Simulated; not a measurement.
**Settings compared: YSe**

Run with:

```bash
dft run input.yaml --threads 1 --pin off --max-ram 2560MiB --backend cpu --events-out ev --progress --plain --runs-dir out
```

Input:

```yaml
crystal:
  lattice:
    - [0.0, 2.869293, 2.869293]
    - [2.869293, 0.0, 2.869293]
    - [2.869293, 2.869293, 0.0]
  atoms:
    - { symbol: Se, position: [0.5, 0.5, 0.5] }
    - { symbol: "Y", position: [0.0, 0.0, 0.0] }
  symmetry: { tolerance: 0.0003 }
kpoints:
  mp_grid: { grid: [5, 5, 5], shift: [0, 0, 0] }
magnetization:
  spin_polarized: false
scf:
  occupations: { method: fermi_dirac, width: 0.0388 }
hamiltonian:
  pseudopotentials: { kind: paw }
  xc: pbe
basis:
  ecutwfc: 420
output:
  forces: true
  stress: true
  eigenvalues: true
  write_density: true
  write_potential: true
  elf: true
  volumetric_format: npy
```

Origin of the cell: a known structure type with other elements, at an estimated volume, so it need not be a known compound.

Output of this run (shortened):

```
Pseudopotentials: kind: paw
Pseudopotential: Se, paw, valence charge 16, recommended cutoff 420 eV (normal), Se.paw
Pseudopotential: Y, paw, valence charge 11, recommended cutoff 420 eV (normal), Y.paw
Functional definition: PBE
  exchange = pbe_x(kappa = kappa, mu = beta*pi^2/3)
  correlation = pbe_c(beta = beta)
Crystal: 2 atoms, lattice volume = 47.245 Å³
Basis set: ecut = 420 eV, 941 PW (Γ), exchange–correlation on 60×60×60 points (8 copies of the dense FFT grid, shifted against one another)
Bands: 18, of which v1, the nominal top of the filled ones, is band 14 counted from 1 (13 counted from 0)
Symmetry: 48 space group operations
Space group: Fm-3m (ITA 225), of the structure as read, at distance tolerance 1.1e-3 Å
k-points: 10 of 125
[… 4 lines left out …]
Initial density: superposition of atomic densities (neutral atoms: chi_scale 0, normalization atom), corrected by the library's trained network
Functional: x = pbe(κ = 0.804, μ = 0.219515), c = pbe(β = 0.066725)
SCF iter   1: F=—  HF=-9321.318586 eV  Δρ=6.67e-4  dr2=1.81e-4
SCF iter   2: F=—  HF=-9321.317708 eV  Δρ=4.75e-4  dr2=1.44e-4
SCF iter   3: F=—  HF=-9321.317712 eV  Δρ=2.28e-4  dr2=3.53e-5
SCF iter   4: F=—  HF=-9321.317712 eV  Δρ=6.47e-5  dr2=2.03e-6
SCF iter   5: F=—  HF=-9321.317711 eV  Δρ=4.13e-5  dr2=7.83e-7
SCF iter   6: F=—  HF=-9321.317711 eV  Δρ=1.20e-5  dr2=1.06e-7
SCF iter   7: F=-9321.317711 eV  HF=-9321.317711 eV  Δρ=3.38e-6  dr2=8.40e-9
SCF 1 converged in 7 iterations: F = -9321.317711 eV  dr2 = 8.40e-9
SCF converged after 7 iterations
Free energy (F): -9321.317711 eV
Harris-Foulkes:  -9321.317711 eV  (|F-HF|=6.59e-9)
Internal energy: -9321.305587 eV  (E = F + TS)
E sigma→0 (E₀):  -9321.311649 eV
Entropy (-TS):   -0.012124 eV (-6.062 meV/atom)
Fermi energy:    12.896157 eV
--- Per-component energies (eV) ---
  E_band       = -433.472090
  E_kinetic    = 427.604197
  E_local      = -2892.013867  (includes V_loc(G=0)·N_el)
  E_nonlocal   = -546.407208
  E_hartree    = 1355.881510
  E_xc         = -279.998428
  E_vxc        = -300.671759  (∫ρ·V_xc dr)
  E_paw        = -4736.485996  (= ΣΔE_a)
  E_vpaw       = 166.257784  (= ΣTr[D̂ρ^β])
  E_aug_tail   = -0.000571  (compensation charges beyond the density's cutoff)
  E_ewald      = -2649.885224
  E_smearing   = -0.012124  (= −TS)
  Σ components = -9321.317711   (vs F -9321.317711, Δ=0.00e0)
--- Forces (eV/Å), atoms counted from 1 ---
  atom   1  Se     0.000000    -0.000000    -0.000000
  atom   2  Y     -0.000000     0.000000    -0.000000
  max |Σ_I F_I| component: 0.0 eV/Å
--- Stress (GPa, compression-positive) ---
        1.392961       0.000000       0.000000
       -0.000000       1.392961       0.000000
        0.000000       0.000000       1.392961
  P = ⅓ Tr σ = 1.3930 GPa (13.930 kbar)
```

The same input was run again with these changes:

1. `scf.lower_state_search` default → standard
2. `scf.eigensolver.kind` default → davidson; `basis.precision` default → f64
3. `crystal.symmetry` { tolerance: 0.0003 } → { detect: false }; `scf.mixing.preconditioner` default → kerker_dos; `basis.xc_grid` default → 2
4. `magnetization` { spin_polarized: false } → default; `crystal.atoms[0].spin` default → 2.0; `scf.max_iter` default → 60; typed moments: Se1 2

```
 run            end  SCF iterations  P (GPa)  max force component (eV/Å)  moment (μB)  ΔE(σ→0) (meV/atom)
base      converged               7     1.39                       0.000            –                   0
   1      converged               7     1.39                       0.000            –                0.00
   2      converged               6     1.39                       0.000            –                0.00
   3      converged               7     1.39                       0.000            –                0.00
   4  input refused               0        –                           –            –                   –
```

Energies are compared only where functional, datasets, charge and starting cell are the same.

Caveats of the base run: no moments, though an odd count or open d shells may carry them; the k mesh is coarse if the cell is a metal.

Time of the base run: 1.4 s on 1 thread of Intel(R) Xeon(R) 6975P-C (Granite Rapids), on a shared host, peak memory 0.4 GiB, from the program's own first density.
